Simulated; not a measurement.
Level of theory: DFT PBE, scalar-relativistic, plane waves, PAW. All cells share a 420 eV cutoff and Γ-centred k meshes spaced at most about 0.3 Å⁻¹ (about 0.25 or finer for metals, 2π included). Collinear spin in cells that started with moments and kept them past the coarse steps, no spin elsewhere.

All energies are static (0 K, no zero-point motion).

Two forms of Al2Si3N were relaxed alike.

A. (no spin)

```xyz
6
Lattice="2.8763 1.6606 3.0277 -2.8763 1.6606 3.0277 0.0000 -3.3212 3.0277" Properties=species:S:1:pos:R:3 pbc="T T T"
Al    0.0000    0.0000    7.8796
Al    0.0000    0.0000    1.2036
Si    1.4381   -0.8303    3.0277
Si    0.0000    1.6606    3.0277
Si   -1.4381   -0.8303    3.0277
N     0.0000    0.0000    4.5416
```

B. (site moments N 0.8 μB)

```xyz
6
Lattice="4.7494 0.0000 0.0000 -2.3747 4.1131 0.0000 0.0000 0.0000 4.8153" Properties=species:S:1:pos:R:3 pbc="T T T"
Al    2.3747    1.3710    0.0000
Al    0.0000    2.7420    0.0000
Si   -1.1873    2.0565    2.4076
Si    1.1873    2.0565    2.4076
Si    2.3747    0.0000    2.4076
N     0.0000    0.0000    0.0000
```

Problem. Which is lower in energy, and by how much?

Solution. A is lower, by 0.33 eV/atom. A has space group R-3m (No. 166), 14.5 Å³/atom and no gap on its mesh; B has space group P6/mmm (No. 191), 15.7 Å³/atom and no gap. Counting Al or Si atoms around N (for each partner element, those within 1.25 times its shortest distance or 1.15 times the sum of covalent radii, where it is the nearest in units of that sum or under 1.3; the shortest distance is added where it exceeds 1.18 times the sum of covalent radii), A has N 6 from 2.2 Å and B has N 6 from 2.7 Å. B holds Si–Si nets (shortest 2.37 Å); in A the shortest Si–Si distance is 2.88 Å. Their magnetic states differ too. The denser one is the lower, and pressure would at first widen the difference. Even the lower one lies +0.59 eV/atom against the reference forms of the elements (uncorrected), so neither is stable at this level. In A, around Al lie 1 Al at 2.41 Å and 3 Si at 2.47 Å; around Si lie 2 N at 2.25 Å and 2 Al at 2.47 Å; N is surrounded by 6 Si at 2.25 Å. In B, Al has 3 Al at 2.74 Å, 3 N at 2.74 Å and 6 Si at 2.77 Å; Si has 4 Si at 2.37 Å and 4 Al at 2.77 Å; around N lie 6 Al at 2.74 Å (long against covalent radii, as for large ions). Both come from invented guesses. A third cell relaxed alike, in P6mm, lies 76 meV/atom below the lower of the two.

The magnetic state reached may not be the lowest. Cells relaxed within their symmetry can be saddle points. Some structure types and database cells were kept out of the candidates from the start, so a known form may be missing.

Cost: 3 of the runs behind this (PBE cell relaxation; inputs of 6 atoms) needed 60 s to 2.4 min of wall time each, on one thread of Arm Neoverse V1. Launch command: `dft run input.yaml --threads 1 --pin off --max-ram 2560MiB --backend cpu --events-out ev --progress --plain --runs-dir out`. The hosts were shared with other jobs. The program was a development build.
